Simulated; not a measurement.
**CaCu5-type ThIr₅**

Level of theory: DFT, PBE, scalar-relativistic, no spin polarisation; plane waves to 420 eV with PAW datasets, 6×6×8 k-mesh, Gaussian smearing of 0.05 eV. The datasets are the program's generated set soft_2.

```
Th Ir
1.0
     5.32962    0.00000    0.00000
    -2.66481    4.61558    0.00000
     0.00000    0.00000    4.36734
Th Ir
1 5
Direct
  0.00000 0.00000 0.00000
  0.33333 0.66667 0.00000
  0.66667 0.33333 0.00000
  0.50000 0.00000 0.50000
  0.50000 0.50000 0.50000
  0.00000 0.50000 0.50000
```

The start was a prototype's sites filled with these elements; the Crystallography Open Database holds the compound in this structure.

Task: Which orbitals carry the states at the Fermi level, and how many states are there?

Result: Within 0.1 eV of it: Ir 5d 84 % (shares among the projected shells). The density of states at the Fermi level is about 6.9 states/eV per cell, averaged over 0.3 eV.

Density of states (tetrahedra, averaged over 0.4 eV; states/eV per cell of 6 atoms; energy in eV from the Fermi level; projections on Löwdin-orthogonalised atomic orbitals, summed over sites):

| E | total | Ir 5d | Th 5f | Th 6d | Ir 6s | Th 7s |
| --- | --- | --- | --- | --- | --- | --- |
| -5.65 | 4.4 | 3.0 | 0.0 | 0.3 | 0.8 | 0.1 |
| -5.25 | 6.4 | 4.8 | 0.0 | 0.3 | 1.0 | 0.1 |
| -4.85 | 8.1 | 7.1 | 0.1 | 0.4 | 0.4 | 0.2 |
| -4.45 | 8.7 | 7.4 | 0.1 | 0.4 | 0.5 | 0.2 |
| -4.05 | 9.8 | 8.2 | 0.1 | 0.5 | 0.6 | 0.3 |
| -3.65 | 6.5 | 5.4 | 0.1 | 0.3 | 0.4 | 0.1 |
| -3.25 | 8.1 | 6.9 | 0.1 | 0.5 | 0.3 | 0.1 |
| -2.85 | 7.0 | 5.7 | 0.1 | 0.4 | 0.5 | 0.1 |
| -2.45 | 7.2 | 5.8 | 0.1 | 0.4 | 0.6 | 0.1 |
| -2.05 | 7.4 | 5.9 | 0.1 | 0.5 | 0.4 | 0.1 |
| -1.65 | 6.6 | 5.5 | 0.1 | 0.5 | 0.2 | 0.0 |
| -1.25 | 5.6 | 4.7 | 0.1 | 0.4 | 0.2 | 0.0 |
| -0.85 | 10.0 | 8.6 | 0.3 | 0.6 | 0.3 | 0.0 |
| -0.45 | 10.0 | 8.7 | 0.3 | 0.4 | 0.3 | 0.0 |
| -0.05 | 7.8 | 6.4 | 0.3 | 0.4 | 0.4 | 0.0 |
| 0.35 | 4.1 | 3.2 | 0.2 | 0.2 | 0.2 | 0.0 |
| 0.75 | 4.3 | 2.9 | 0.3 | 0.5 | 0.2 | 0.2 |
| 1.15 | 4.0 | 2.6 | 0.3 | 0.4 | 0.2 | 0.3 |
| 1.55 | 2.7 | 1.9 | 0.3 | 0.3 | 0.1 | 0.1 |
| 1.95 | 2.7 | 1.9 | 0.3 | 0.2 | 0.1 | 0.1 |
| 2.35 | 4.9 | 2.0 | 1.4 | 0.9 | 0.2 | 0.0 |
| 2.75 | 9.8 | 2.1 | 5.5 | 1.5 | 0.2 | 0.0 |
| 3.15 | 18.6 | 2.1 | 15.1 | 0.9 | 0.2 | 0.0 |
| 3.55 | 10.3 | 1.6 | 6.6 | 1.5 | 0.2 | 0.0 |
| 3.95 | 4.0 | 0.7 | 1.3 | 1.5 | 0.2 | 0.1 |
| 4.35 | 3.3 | 0.6 | 0.6 | 1.4 | 0.2 | 0.1 |
| 4.75 | 3.4 | 0.5 | 0.4 | 1.5 | 0.3 | 0.1 |
| 5.15 | 3.0 | 0.4 | 0.2 | 1.6 | 0.4 | 0.1 |

The calculation's cell holds 97 valence electrons, an odd number. Without magnetic order each band takes two, so one stays part-filled and the crystal must be a metal. (Only strong correlation, outside this picture, could make a Mott insulator of it.)

No spin–orbit coupling, a notable omission for heavy elements.

Time and hardware: the PBE single point behind this (6 atoms in its input) needed 39 s (wall time) on 4 threads of AMD EPYC 7R43 (Zen 3), with a peak memory of 0.98 GiB. Command: `dft run input.yaml --threads 4 --pin off --max-ram 8192MiB --backend cpu --events-out ev --progress --plain --runs-dir out`. The host was shared, and the program was a development build.
